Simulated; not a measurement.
LiLaO2 as one 4-atom ordering (P4/mmm) on the rocksalt lattice, relaxed with r2SCAN in a PAW code. It is tetragonal, P4/mmm (No. 123); conventional cell a = 3.557 Å, c = 4.592 Å, 14.53 Å³ an atom. Li has 6 O at 2.30–2.52 Å; O has 2 Li at 2.30 Å and 4 La at 2.52 Å; La has 6 O at 2.30–2.52 Å; O has 2 La at 2.30 Å and 4 Li at 2.52 Å.

The axes x, y and z are those of this cell:
```yaml
crystal:
  lattice:
    - [3.55728, 0.00000, 0.00000]
    - [0.00000, 3.55728, 0.00000]
    - [0.00000, 0.00000, 4.59249]
  atoms:
    - { symbol: Li, position: [0.00000, 0.00000, 0.00000] }
    - { symbol: O, position: [0.00000, 0.00000, 0.50000] }
    - { symbol: La, position: [0.50000, 0.50000, 0.50000] }
    - { symbol: O, position: [0.50000, 0.50000, 0.00000] }
```

Unstrained: PBE gives an indirect gap of 1.411 eV, from M to Γ; the least direct gap is 1.490 eV at Γ. With r2SCAN the valence top lies at M and the conduction bottom at Γ, 1.759 eV higher; the smallest vertical gap, at Γ, is 1.838 eV. HSE06 gives an indirect gap of 2.645 eV, from M to Γ; the least direct gap is 2.739 eV at Γ. Meshes: PBE 8×8×6, r2SCAN 8×8×6, HSE06 6×6×4. Strains are changes of length per length. After each strain the atoms were relaxed again with r2SCAN within the symmetry that the strain leaves, so tilts or polar shifts that break it weren't tested; points keep the names that they have in the unstrained zone. (Calculated; spin-unpolarised; the phase may be known or hypothetical.)

(1) Apply uniaxial -5.48 % along z, other directions held. How far does the gap move, against the unstrained cell?

(2) Estimate what isotropic -5.46 % on every length does to the gap.

Results:

(1) PBE: the gap goes from 1.411 to 1.194 eV (-0.217 eV). r2SCAN: the gap goes from 1.759 to 1.530 eV (-0.229 eV). HSE06: the gap goes from 2.645 to 2.413 eV (-0.232 eV). The r2SCAN energy rises by 54.3 meV an atom.

(2) PBE: the gap goes from 1.411 to 0.754 eV (-0.657 eV). r2SCAN: the gap goes from 1.759 to 1.110 eV (-0.649 eV). HSE06: the gap goes from 2.645 to 1.982 eV (-0.663 eV). The r2SCAN energy rises by 170.2 meV an atom.

The runs are scalar-relativistic, without spin-orbit coupling.

The meshes of the hybrids are coarse, so their gaps aren't converged to the digits shown.

Timing: 12 timed runs behind this (inputs of 4 atoms) took 1.6 to 77 s of wall time each (median 11 s), on 2 to 4 threads (processor not recorded). For example: PBE single point (2 runs), 1.6 to 1.7 s each on 4 threads; PBE band structure, 3.4 s on 2 threads; r2SCAN single point (3 runs), 3.6 to 5.6 s each on 2 to 4 threads; r2SCAN relaxation, 17 s on 2 threads; PBE relaxation, 21 s on 2 threads; HSE06 single point (3 runs), 59 to 77 s each on 2 to 4 threads. Launch command of the longest: `dft run input.yaml --threads 2 --pin off --max-ram 2211MiB --backend cpu --events-out ev --progress --plain --runs-dir out`. This isn't a like-for-like benchmark. The program was a development build.
